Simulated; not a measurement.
**Pt: relaxing cell and atoms and elastic constants**

The task, for Pt: 2 runs in a chain (relaxing cell and atoms and elastic constants).

Computed with an electronic-structure code (DFT PBE, scalar-relativistic, plane waves, PAW, unless a step's input says otherwise).

**What was measured.**

From a printed reference work, textbook, for a bulk crystal of Pt at 300 K: lattice constant a 3.9239 Å.

The runs below are set against these values where they give the same quantity.

## 1. The starting structure

Symmetry: Fm-3m, No. 225, cubic system. Conventional cell: a = 3.920 Å, b = 3.920 Å, c = 3.920 Å, α = 90.00°, β = 90.00°, γ = 90.00°. Around Pt (site symmetry m-3m) lie 12 Pt at 2.77 Å.

Structure file:

```xyz
1
Lattice="0.0000 1.9600 1.9600 1.9600 0.0000 1.9600 1.9600 1.9600 0.0000" Properties=species:S:1:pos:R:3 pbc="T T T"
Pt    0.0000    0.0000    0.0000
```

## 2. Relaxing cell and atoms: Pt, no spin

Contents of input.yaml:

```yaml
crystal:
  lattice:
    - [0.0, 1.96, 1.96]
    - [1.96, 0.0, 1.96]
    - [1.96, 1.96, 0.0]
  atoms:
    - { symbol: Pt, position: [0.0, 0.0, 0.0] }
scf:
  occupations: { method: gaussian, width: 0.1 }
output:
  forces: true
  stress: true
  eigenvalues: true
  write_density: true
  write_potential: true
  elf: true
  volumetric_format: npy
kpoints:
  mp_grid: { grid: [56, 56, 56] }
hamiltonian:
  xc: pbe
relax:
  f_tol: 0.003
  max_steps: 60
  cell: { stress_tol: 0.02 }
```

On the command line:

```
dft run input.yaml --threads 8 --pin off --max-ram 24576MiB --backend cpu --events-out ev --progress --plain --runs-dir out
```

Output:

```text
Warning: RAYON_NUM_THREADS=8 ignored (pool sized by the plan → 8); use --threads N
Engine: dft, x86_64-unknown-linux-gnu
Pseudopotentials: kind: paw
Pseudopotential: Pt, paw, valence charge 18, recommended cutoff 420 eV (normal), Pt.paw
Functional definition: PBE
  parameter kappa = 0.804
  parameter beta = 0.06672455060314922
  exchange = pbe_x(kappa = kappa, mu = beta*pi^2/3)
  correlation = pbe_c(beta = beta)
Crystal: 1 atoms, lattice volume = 15.059 Å³
Basis set: ecut = 420 eV, 283 PW (Γ), exchange–correlation on 40×40×40 points (8 copies of the dense FFT grid, shifted against one another)
Bands: 13, of which v1, the nominal top of the filled ones, is band 9 counted from 1 (8 counted from 0)
Symmetry: 48 space group operations
Space group: Fm-3m (ITA 225), of the structure as read, at distance tolerance 2.5e-5 Å
k-points: 4285 of 175616
Non-local potential: Pt, projectors of the file, l = 0: 3, l = 1: 2, l = 2: 2, l = 3: 1
PAW form: soft (Blöchl's): semilocal exchange-correlation on the pseudo side does not see the compensation charge
PAW one-centre angular grid: Pt, 590 points (default); XC on 64 Gauss nodes
Initial density: superposition of atomic densities (neutral atoms: chi_scale 0, normalization atom), corrected by the library's trained network
Initial wavefunctions: pseudopotential atomic-orbital guess
Functional: x = pbe(κ = 0.804, μ = 0.2195149727645171), c = pbe(β = 0.06672455060314922)
SCF iter   1: F=—  HF=-12523.000532 eV  |F-HF|=—  |Δ(HF+E_count)|=         —  Δρ=3.26e-3  dr2=2.30e-4  ethr=1.77e-3  ⟨swp⟩=5.0  Hψ=307586  notcnv=0
preconditioner: auto → none  [metal: Δε(μ)=0.000 eV  Ē_g=14.228 eV  σ=0.100 eV  W_gap=0.00  n_scr=8 (ndim 8)  ℏωp=30.3 eV  f_vac=0.000  D(μ)=1.95/eV (n_scr^D=26)  sad-step TF]
SCF iter   2: F=—  HF=-12523.000891 eV  |F-HF|=—  |Δ(HF+E_count)|=   3.59e-4  Δρ=1.81e-3  dr2=8.03e-5  ethr=1.28e-6  ⟨swp⟩=2.5  Hψ=121391  notcnv=0
SCF iter   3: F=—  HF=-12523.001081 eV  |F-HF|=—  |Δ(HF+E_count)|=   1.90e-4  Δρ=4.04e-4  dr2=2.45e-5  ethr=4.46e-7  ⟨swp⟩=2.0  Hψ=77441  notcnv=0
SCF iter   4: F=—  HF=-12523.001073 eV  |F-HF|=—  |Δ(HF+E_count)|=   7.46e-6  Δρ=1.15e-4  dr2=1.33e-6  ethr=1.36e-7  ⟨swp⟩=2.6  Hψ=79865  notcnv=0
iter 5 did not close the SCF: its close was put off for the readings that it lacked (scf_convergence_deferred on its scf_iter line)
SCF iter   5: F=-12523.001073 eV  HF=-12523.001073 eV  |F-HF|=1.29e-8  |Δ(HF+E_count)|=   2.43e-8  Δρ=2.32e-5  dr2=2.54e-8  ethr=7.37e-9  ⟨swp⟩=2.5  Hψ=76983  notcnv=0
SCF iter   6: F=-12523.001073 eV  HF=-12523.001073 eV  |F-HF|=1.63e-9  |Δ(HF+E_count)|=   2.03e-8  Δρ=4.61e-6  dr2=2.77e-9  ethr=1.41e-10  ⟨swp⟩=4.9  Hψ=281437  notcnv=0
SCF 1 converged in 6 iterations: F = -12523.001073 eV  dr2 = 2.77e-9
relax step   1: F+E_penalty+E_count = -12523.00107341 eV  Δ(F+E_penalty+E_count) = +0.000e0 eV  max|allowed force component| = 0.000e0 eV/Å  Δτ_max = 0.0000 Å  P = +10.471 GPa  Ω = 15.059 Å³  (6 SCF iters, dr2 threshold 1.00e-7 eV, accepted)
Crystal: 1 atoms, lattice volume = 16.651 Å³
Basis set: ecut = 420 eV, 331 PW (Γ), exchange–correlation on 40×40×40 points (8 copies of the dense FFT grid, shifted against one another)
Initial density: handed on by an earlier stage of this run
Initial wavefunctions: those handed on with the density
iter 1 solved again at ethr=3.81e-5 eV; its pass at ethr=3.10e-3 eV (dr2=6.87e-3 eV) is discarded
SCF iter   1: F=—  HF=-12522.976221 eV  |F-HF|=—  |Δ(HF+E_count)|=         —  Δρ=7.37e-3  dr2=7.01e-3  ethr=3.81e-5  ⟨swp⟩=1.0  Hψ=382763  notcnv=0
preconditioner: auto → none  [metal: Δε(μ)=0.000 eV  Ē_g=13.179 eV  σ=0.100 eV  W_gap=0.00  n_scr=8 (ndim 8)  ℏωp=28.8 eV  f_vac=0.000  D(μ)=2.31/eV (n_scr^D=26)]
SCF iter   2: F=—  HF=-12522.974915 eV  |F-HF|=—  |Δ(HF+E_count)|=   1.31e-3  Δρ=3.53e-3  dr2=7.69e-4  ethr=3.81e-5  ⟨swp⟩=2.0  Hψ=75464  notcnv=0
SCF iter   3: F=—  HF=-12522.974855 eV  |F-HF|=—  |Δ(HF+E_count)|=   5.94e-5  Δρ=1.44e-3  dr2=1.41e-4  ethr=4.27e-6  ⟨swp⟩=2.6  Hψ=97035  notcnv=0
SCF iter   4: F=—  HF=-12522.974871 eV  |F-HF|=—  |Δ(HF+E_count)|=   1.57e-5  Δρ=9.79e-5  dr2=4.00e-7  ethr=7.81e-7  ⟨swp⟩=1.3  Hψ=60942  notcnv=0
SCF iter   5: F=—  HF=-12522.974878 eV  |F-HF|=—  |Δ(HF+E_count)|=   6.34e-6  Δρ=1.72e-5  dr2=1.29e-8  ethr=5.56e-10  ⟨swp⟩=8.2  Hψ=366128  notcnv=0
SCF iter   6: F=-12522.974878 eV  HF=-12522.974878 eV  |F-HF|=4.73e-11  |Δ(HF+E_count)|=   4.68e-9  Δρ=1.77e-6  dr2=1.78e-10  ethr=7.18e-11  ⟨swp⟩=4.0  Hψ=277232  notcnv=0
SCF 2 converged in 6 iterations: F = -12522.974878 eV  dr2 = 1.78e-10
relax step   2: F+E_penalty+E_count = -12522.97487750 eV  Δ(F+E_penalty+E_count) = +2.620e-2 eV  max|allowed force component| = 0.000e0 eV/Å  Δτ_max = 0.0000 Å  P = -13.031 GPa  Ω = 16.651 Å³  energy of the carried Pulay correction = -7.376e-4 eV  (6 SCF iters, dr2 threshold 1.00e-7 eV, rejected (line search))
Crystal: 1 atoms, lattice volume = 15.729 Å³
iter 1 solved again at ethr=1.28e-5 eV; its pass at ethr=3.10e-3 eV (dr2=2.31e-3 eV) is discarded
SCF iter   1: F=—  HF=-12523.019266 eV  |F-HF|=—  |Δ(HF+E_count)|=         —  Δρ=4.32e-3  dr2=2.29e-3  ethr=1.28e-5  ⟨swp⟩=1.0  Hψ=385746  notcnv=0
preconditioner: auto → none  [metal: Δε(μ)=0.000 eV  Ē_g=13.737 eV  σ=0.100 eV  W_gap=0.00  n_scr=8 (ndim 8)  ℏωp=29.6 eV  f_vac=0.000  D(μ)=2.10/eV (n_scr^D=26)]
SCF iter   2: F=—  HF=-12523.018766 eV  |F-HF|=—  |Δ(HF+E_count)|=   5.00e-4  Δρ=1.95e-3  dr2=2.12e-4  ethr=1.27e-5  ⟨swp⟩=2.0  Hψ=75900  notcnv=0
SCF iter   3: F=—  HF=-12523.018745 eV  |F-HF|=—  |Δ(HF+E_count)|=   2.12e-5  Δρ=8.15e-4  dr2=3.83e-5  ethr=1.18e-6  ⟨swp⟩=2.4  Hψ=96354  notcnv=0
SCF iter   4: F=—  HF=-12523.018748 eV  |F-HF|=—  |Δ(HF+E_count)|=   2.92e-6  Δρ=2.01e-4  dr2=2.14e-6  ethr=2.13e-7  ⟨swp⟩=1.0  Hψ=55705  notcnv=0
SCF iter   5: F=—  HF=-12523.018749 eV  |F-HF|=—  |Δ(HF+E_count)|=   7.78e-7  Δρ=2.12e-5  dr2=2.48e-8  ethr=1.19e-8  ⟨swp⟩=2.0  Hψ=73908  notcnv=0
SCF iter   6: F=—  HF=-12523.018749 eV  |F-HF|=—  |Δ(HF+E_count)|=   1.02e-8  Δρ=1.89e-6  dr2=1.69e-10  ethr=1.38e-10  ⟨swp⟩=2.1  Hψ=76902  notcnv=0
SCF iter   7: F=—  HF=-12523.018749 eV  |F-HF|=—  |Δ(HF+E_count)|=  1.11e-10  Δρ=2.83e-7  dr2=4.98e-12  ethr=1.00e-12  ⟨swp⟩=2.2  Hψ=74106  notcnv=0
SCF iter   8: F=-12523.018749 eV  HF=-12523.018749 eV  |F-HF|=1.27e-11  |Δ(HF+E_count)|=  3.64e-12  Δρ=1.12e-8  dr2=6.28e-15  ethr=1.00e-12  ⟨swp⟩=4.8  Hψ=198196  notcnv=0
the search or the solves at the SCF's close seem to have found levels that the self-consistency loop had missed (the run counts 1). By its estimate they hold under 1e-12 electrons; where the run keeps them, the occupations were computed again with them
SCF 3 converged in 8 iterations: F = -12523.018749 eV  dr2 = 6.28e-15
relax step   3: F+E_penalty+E_count = -12523.01874892 eV  Δ(F+E_penalty+E_count) = -1.768e-2 eV  max|allowed force component| = 0.000e0 eV/Å  Δτ_max = 0.0000 Å  P = -1.324 GPa  Ω = 15.729 Å³  energy of the carried Pulay correction = -3.197e-4 eV  (8 SCF iters, accepted)
Crystal: 1 atoms, lattice volume = 15.651 Å³
iter 1 solved again at ethr=6.85e-8 eV; its pass at ethr=3.10e-3 eV (dr2=1.23e-5 eV) is discarded
SCF iter   1: F=—  HF=-12523.019140 eV  |F-HF|=—  |Δ(HF+E_count)|=         —  Δρ=3.62e-4  dr2=1.48e-5  ethr=6.85e-8  ⟨swp⟩=2.0  Hψ=354703  notcnv=0
preconditioner: auto → none  [metal: Δε(μ)=0.000 eV  Ē_g=13.804 eV  σ=0.100 eV  W_gap=0.00  n_scr=8 (ndim 8)  ℏωp=29.7 eV  f_vac=0.000  D(μ)=2.08/eV (n_scr^D=26)]
SCF iter   2: F=—  HF=-12523.019137 eV  |F-HF|=—  |Δ(HF+E_count)|=   3.14e-6  Δρ=1.71e-4  dr2=1.58e-6  ethr=6.85e-8  ⟨swp⟩=2.0  Hψ=76590  notcnv=0
SCF iter   3: F=—  HF=-12523.019137 eV  |F-HF|=—  |Δ(HF+E_count)|=   7.46e-8  Δρ=6.81e-5  dr2=2.79e-7  ethr=8.76e-9  ⟨swp⟩=2.2  Hψ=95647  notcnv=0
SCF iter   4: F=-12523.019137 eV  HF=-12523.019137 eV  |F-HF|=5.66e-10  |Δ(HF+E_count)|=   3.75e-8  Δρ=4.62e-6  dr2=7.60e-10  ethr=5.56e-10  ⟨swp⟩=7.0  Hψ=267730  notcnv=0
SCF 4 converged in 4 iterations: F = -12523.019137 eV  dr2 = 7.60e-10
relax step   4: F+E_penalty+E_count = -12523.01913667 eV  Δ(F+E_penalty+E_count) = -3.878e-4 eV  max|allowed force component| = 0.000e0 eV/Å  Δτ_max = 0.0000 Å  P = -0.110 GPa  Ω = 15.651 Å³  energy of the carried Pulay correction = -2.831e-4 eV  (4 SCF iters, dr2 threshold 1.00e-7 eV, accepted)
Crystal: 1 atoms, lattice volume = 15.644 Å³
iter 1 solved again at ethr=5.18e-10 eV; its pass at ethr=3.10e-3 eV (dr2=9.32e-8 eV) is discarded
SCF iter   1: F=—  HF=-12523.019143 eV  |F-HF|=—  |Δ(HF+E_count)|=         —  Δρ=3.32e-5  dr2=1.16e-7  ethr=5.18e-10  ⟨swp⟩=2.0  Hψ=354743  notcnv=0
preconditioner: auto → none  [metal: Δε(μ)=0.000 eV  Ē_g=13.809 eV  σ=0.100 eV  W_gap=0.00  n_scr=8 (ndim 8)  ℏωp=29.7 eV  f_vac=0.000  D(μ)=2.08/eV (n_scr^D=26)]
SCF iter   2: F=-12523.019142 eV  HF=-12523.019142 eV  |F-HF|=1.47e-10  |Δ(HF+E_count)|=   2.93e-7  Δρ=1.62e-5  dr2=1.35e-8  ethr=1.67e-10  ⟨swp⟩=5.0  Hψ=295582  notcnv=0
SCF 5 converged in 2 iterations: F = -12523.019142 eV  dr2 = 1.35e-8
relax step   5: F+E_penalty+E_count = -12523.01914233 eV  Δ(F+E_penalty+E_count) = -5.659e-6 eV  max|allowed force component| = 0.000e0 eV/Å  Δτ_max = 0.0000 Å  P = +0.001 GPa  Ω = 15.644 Å³  energy of the carried Pulay correction = -2.798e-4 eV  (2 SCF iters, dr2 threshold 3.00e-8 eV, accepted)
Initial wavefunctions: pseudopotential atomic-orbital guess (no wavefunctions were taken with the density)
iter 1 solved again at ethr=1.69e-8 eV; its pass at ethr=3.10e-3 eV (dr2=3.03e-6 eV) is discarded
SCF iter   1: F=—  HF=-12523.019389 eV  |F-HF|=—  |Δ(HF+E_count)|=         —  Δρ=1.30e-4  dr2=2.68e-7  ethr=1.69e-8  ⟨swp⟩=2.8  Hψ=445096  notcnv=0
SCF iter   2: F=—  HF=-12523.019391 eV  |F-HF|=—  |Δ(HF+E_count)|=   2.51e-6  Δρ=6.28e-5  dr2=5.53e-8  ethr=1.49e-9  ⟨swp⟩=2.1  Hψ=94428  notcnv=0
SCF iter   3: F=—  HF=-12523.019392 eV  |F-HF|=—  |Δ(HF+E_count)|=   6.83e-7  Δρ=7.95e-6  dr2=5.99e-9  ethr=3.07e-10  ⟨swp⟩=2.4  Hψ=90854  notcnv=0
SCF iter   4: F=—  HF=-12523.019392 eV  |F-HF|=—  |Δ(HF+E_count)|=   4.88e-9  Δρ=2.53e-6  dr2=1.87e-10  ethr=3.33e-11  ⟨swp⟩=2.3  Hψ=82782  notcnv=0
SCF iter   5: F=-12523.019392 eV  HF=-12523.019392 eV  |F-HF|=3.64e-12  |Δ(HF+E_count)|=  9.00e-10  Δρ=1.86e-7  dr2=1.23e-12  ethr=1.00e-12  ⟨swp⟩=3.1  Hψ=233737  notcnv=0
SCF 6 converged in 5 iterations: F = -12523.019392 eV  dr2 = 1.23e-12
relax step   6: F+E_penalty+E_count = -12523.01939186 eV  Δ(F+E_penalty+E_count) = -2.495e-4 eV  max|allowed force component| = 0.000e0 eV/Å  Δτ_max = 0.0000 Å  P = -0.016 GPa  Ω = 15.644 Å³  stress off target by 1.55e-2 GPa  SCF on the basis re-selected at this cell (its energy is not comparable with the rows above)  (5 SCF iters)
basis re-selected at this cell: Δ(F+E_penalty+E_count) = -2.495e-4 eV, ΔP = -0.017 GPa vs the last step (what re-selecting the basis moved, of the pressure what is left beyond the Pulay correction that the steps carried, after the strain that the cell walked since its last selection, with what the two solves' SCF thresholds leave and, on support functions, any second-order correction that the steps lacked; it is no measure of the basis error at this ecutwfc). This SCF's stress stands 1.55e-2 GPa from its target on what of the cell is left free (relax.cell.stress_tol is 2.00e-2 GPa) and its largest allowed force component is 0.00e0 eV/Å (relax.f_tol is 3.00e-3 eV/Å): within both
SCF converged after 5 iterations
Free energy (F): -12523.019392 eV
Harris-Foulkes:  -12523.019392 eV  (|F-HF|=3.64e-12)
Internal energy: -12523.008989 eV  (E = F + TS)
E sigma→0 (E₀):  -12523.014190 eV
Entropy (-TS):   -0.010403 eV (-10.403 meV/atom)
Fermi energy:    22.280612 eV
--- Per-component energies (eV) ---
  E_band       = -145.337178
  E_kinetic    = 637.009552
  E_local      = -1509.465784  (includes V_loc(G=0)·N_el)
  E_nonlocal   = 199.804088
  E_hartree    = 559.100276
  E_xc         = -261.601539
  E_vxc        = -302.602327  (∫ρ·V_xc dr)
  E_paw        = -9453.893525  (= ΣΔE_a)
  E_vpaw       = -288.283457  (= ΣTr[D̂ρ^β])
  E_aug_tail   = 0.000204  (compensation charges beyond the density's cutoff)
  E_ewald      = -2693.962260
  E_smearing   = -0.010403  (= −TS)
  E_closure    = -0.000000  (closes the sum)
  Σ components = -12523.019392   (vs F -12523.019392, Δ=0.00e0)
--- Forces (eV/Å), atoms counted from 1 ---
  atom   1  Pt     0.00000000     0.00000000    -0.00000000
  max |Σ_I F_I| component: 6.16e-33 eV/Å
--- Stress (GPa, compression-positive) ---
       -0.015524      -0.000000      -0.000000
       -0.000000      -0.015524       0.000000
       -0.000000      -0.000000      -0.015524
  P = ⅓ Tr σ = -0.0155 GPa (-0.155 kbar)
--- Band table (eV; the first three rows and the last of 4285) ---
  k-point 0: bands = ["-76.0887", "-30.1049", "-30.1049", "-30.1049", "12.4576", "18.7040", "18.7040", "18.7040", "20.7388", "20.7388", "36.9932", "41.7324", "41.7324"]
  k-point 1: bands = ["-76.0886", "-30.1062", "-30.1051", "-30.1051", "12.4701", "18.6984", "18.7090", "18.7090", "20.7360", "20.7360", "37.0122", "41.6548", "41.7510"]
  k-point 2: bands = ["-76.0883", "-30.1102", "-30.1056", "-30.1056", "12.5076", "18.6819", "18.7239", "18.7239", "20.7276", "20.7276", "37.0689", "41.4361", "41.8062"]
  k-point 4284: bands = ["-76.0518", "-30.3795", "-30.3795", "-30.2641", "16.9382", "17.9810", "17.9810", "20.4022", "22.7471", "29.1605", "30.3837", "30.3837", "34.0174"]
--- Relaxed structure (5 steps of the walk, 4 accepted, 1 SCFs on fresh bases) ---
  F+E_penalty+E_count = -12523.01939186 eV   max|allowed force component| = 0.000e0 eV/Å   (the final SCF, on the basis selected at the relaxed cell)
  cell:  # Å, volume = 15.6439 Å³
    - [2.165533113980627e-34, 1.985050623466645, 1.985050623466645]
    - [1.985050623466645, -2.5476860164477938e-34, 1.985050623466645]
    - [1.985050623466645, 1.985050623466645, 7.770442350165775e-34]
  atoms:
    - { symbol: Pt, position: [0.0, 0.0, 0.0] }
```

Run time: 32 s. Hardware: 8 threads of Intel Xeon Platinum 8488C (Sapphire Rapids), shared host; peak memory 1.3 GiB.

The steps of the relaxation:

```csv
step,energy from step 1 (eV/cell),largest force component (eV/Å),pressure (GPa),volume (Å³)
1,0.0000,0.0000,10.47,15.06
2,0.0262,0.0000,-13.03,16.65
3,-0.0177,0.0000,-1.32,15.73
4,-0.0181,0.0000,-0.11,15.65
5,-0.0181,0.0000,0.00,15.64
6,-0.0183,0.0000,-0.02,15.64
```

Step 1 is the start. Step 6 repeats the geometry before it on a plane-wave basis chosen anew for that cell, so its energy need not be comparable with the rows above. Step 2 was tried and not accepted.

Lengths and angles in the start's conventional setting:

|  | before | after | change |
| --- | --- | --- | --- |
| a (Å) | 3.920 | 3.970 | +1.3 % |
| b (Å) | 3.920 | 3.970 | +1.3 % |
| c (Å) | 3.920 | 3.970 | +1.3 % |
| volume (Å³/atom) | 15.06 | 15.64 | +3.9 % |
| shortest distance (Å) | 2.772 | 2.807 | +1.3 % |
| space group (0.01 Å) | Fm-3m | Fm-3m | same |

Forces and stress were held to the start's 48 operations: a distortion of lower symmetry was not tested.

The maps below are laid out on this run's own conventional cell (a, b, c = 3.970, 3.970, 3.970 Å).

Density in a lattice plane of the grid's cell (edges 3.97 and 3.97 Å, at 0.000 of the third edge), which holds Pt.

Ten even steps from ' ' (0.13 e/Å³) to '@' (11.94 e/Å³):
```
@@%%##++--..                          ..--++##%%
##**++--::..                          ..::--++**
====--::..                              ..::--==
::....                                      ....
                                                
                    ....::....                  
                ..::--======--::..              
              ..::--++**##**++--::..            
              ..--++##%%@@%%##++--..            
              ..--++%%@@@@@@%%++--..            
              ..--++##%%@@%%##++--..            
              ..::--++**##**++--::..            
                ..::--======--::..              
                    ....::....                  
                                                
::....                                      ....
====--::..                              ..::--==
##**++--::..                          ..::--++**
@@%%##++--..                          ..--++##%%
@@@@%%++--..                          ..--++%%@@
```
Columns run along the first of these edges and rows up along the second, over one cell in 24 and 20 even steps from the bottom left corner. Atoms in the plane (fractional): Pt at (0.00, 0.00), Pt at (0.50, 0.50).

ELF in the same plane.

Ten even steps from ' ' (0.12) to '@' (0.68):
```
@@@@@@@@%%**==::....          ....::==**%%@@@@@@
@@@@@@%%**==--::....          ....::--==**%%@@@@
@@%%%%**==--::::::..............::::::--==**%%%%
##**++==--::::::::::::::::::::::::::::::--==++**
====--::::::::::::::--======--::::::::::::::--==
::::::::::::::::--==++**##**++==--::::::::::::::
........::::::--==**%%%%@@%%%%**==--::::::......
      ....::--==**%%@@@@@@@@@@%%**==--::....    
      ....::==**%%@@@@@@@@@@@@@@%%**==::....    
        ..::==**%%@@@@@@@@@@@@@@%%**==::..      
      ....::==**%%@@@@@@@@@@@@@@%%**==::....    
      ....::--==**%%@@@@@@@@@@%%**==--::....    
........::::::--==**%%%%@@%%%%**==--::::::......
::::::::::::::::--==++**##**++==--::::::::::::::
====--::::::::::::::--======--::::::::::::::--==
##**++==--::::::::::::::::::::::::::::::--==++**
@@%%%%**==--::::::..............::::::--==**%%%%
@@@@@@%%**==--::....          ....::--==**%%@@@@
@@@@@@@@%%**==::....          ....::==**%%@@@@@@
@@@@@@@@%%**==::..              ..::==**%%@@@@@@
```
Columns run along the first of these edges and rows up along the second, over one cell in 24 and 20 even steps from the bottom left corner. Atoms in the plane (fractional): Pt at (0.00, 0.00), Pt at (0.50, 0.50).

Both are smooth fields of the valence electrons: close to the nuclei they are not physical.

## 3. Elastic constants

It takes the final geometry of step 2.

Contents of input.yaml:

```yaml
crystal:
  lattice:
    - [0.0, 1.9850506235, 1.9850506235]
    - [1.9850506235, 0.0, 1.9850506235]
    - [1.9850506235, 1.9850506235, 0.0]
  atoms:
    - { symbol: Pt, position: [0.0, 0.0, 0.0] }
scf:
  occupations: { method: gaussian, width: 0.1 }
output:
  eigenvalues: true
kpoints:
  mp_grid: { grid: [56, 56, 56] }
hamiltonian:
  xc: pbe
elastic:
  mode: relaxed_ion
  amplitude: 0.005
  stencil: two_point
```

On the command line:

```
dft run input.yaml --threads 8 --pin off --max-ram 24576MiB --backend cpu --events-out ev --progress --plain --runs-dir out
```

Output, cut to the lines that bear on the results:

```text
Warning: RAYON_NUM_THREADS=8 ignored (pool sized by the plan → 8); use --threads N
[...]
[... 3 set-up lines as earlier in the session ...]
[...]
Crystal: 1 atoms, lattice volume = 15.644 Å³
Basis set: ecut = 420 eV, 331 PW (Γ), exchange–correlation on 40×40×40 points (8 copies of the dense FFT grid, shifted against one another)
Bands: 13, of which v1, the nominal top of the filled ones, is band 9 counted from 1 (8 counted from 0)
[... 2 set-up lines as earlier in the session ...]
k-points: 4285 of 175616
[...]
SCF iter   1: F=—  HF=-12523.018831 eV  |F-HF|=—  |Δ(HF+E_count)|=         —  Δρ=3.52e-3  dr2=3.07e-4  ethr=1.77e-3  ⟨swp⟩=5.0  Hψ=305125  notcnv=0
[...]
  moduli (Voigt/Reuss/Hill, GPa): K = 248.16/248.16/248.16   G = 54.27/52.77/53.52   E = 149.79   ν = 0.399
  mechanically stable: yes (min eigenvalue of sym C = 61.40 GPa)
  strain η (Voigt 11):  stress-route row diagonal C_11 = 306.27 GPa, energy-path curvature d²(F+E_count+ΔE)/dδ²/Ω₀ = 306.24 GPa
         δ    σ_11 (GPa)             F (eV)   n_scf  n_hpsi   n_pw
    -5.000e-3      -1.5389      -12523.0190216       7  2879395    322   relax 0 steps, max|allowed force component| 0.00e0 eV/Å
     5.000e-3       1.5237      -12523.0190147       6  2588054    331   relax 0 steps, max|allowed force component| 0.00e0 eV/Å
  strain η (Voigt 23):  stress-route row diagonal C_44 = 61.40 GPa, energy-path curvature d²(F+E_count+ΔE)/dδ²/Ω₀ = 61.34 GPa
         δ    σ_23 (GPa)             F (eV)   n_scf  n_hpsi   n_pw
    -5.000e-3      -0.3070      -12523.0193171       7  5252818    322   relax 0 steps, max|allowed force component| 0.00e0 eV/Å
     5.000e-3       0.3070      -12523.0193171       5  4536087    322   relax 0 steps, max|allowed force component| 0.00e0 eV/Å
```

Wall time 2.7 min (8 threads of Intel Xeon Platinum 8488C (Sapphire Rapids), shared host); peak memory 4.8 GiB.

Derived from the tensor and the density, 20.707 g/cm³, with v_l = √((B+4G/3)/ρ), v_t = √(G/ρ), v_m = [(2/v_t³+1/v_l³)/3]^(−1/3) and Θ = (ħ/k_B)·v_m·(6π²n/V)^(1/3):

| quantity | value |
| --- | --- |
| bulk modulus B | 248.2 GPa |
| shear modulus G | 53.5 GPa |
| B/G | 4.64 |
| universal anisotropy index | 0.14 |
| sound speeds v_l, v_t | 3928, 1608 m/s |
| Debye temperature Θ | 217 K |

Young's modulus by Cartesian direction:

| direction | E (GPa) |
| --- | --- |
| (1, 0, 0) | 124 |
| (0, 1, 0) | 124 |
| (0, 0, 1) | 124 |
| (1, 1, 0) | 155 |
| (1, 0, 1) | 155 |
| (0, 1, 1) | 155 |
| (1, 1, 1) | 170 |

(Part 1 of 2 ends here.)
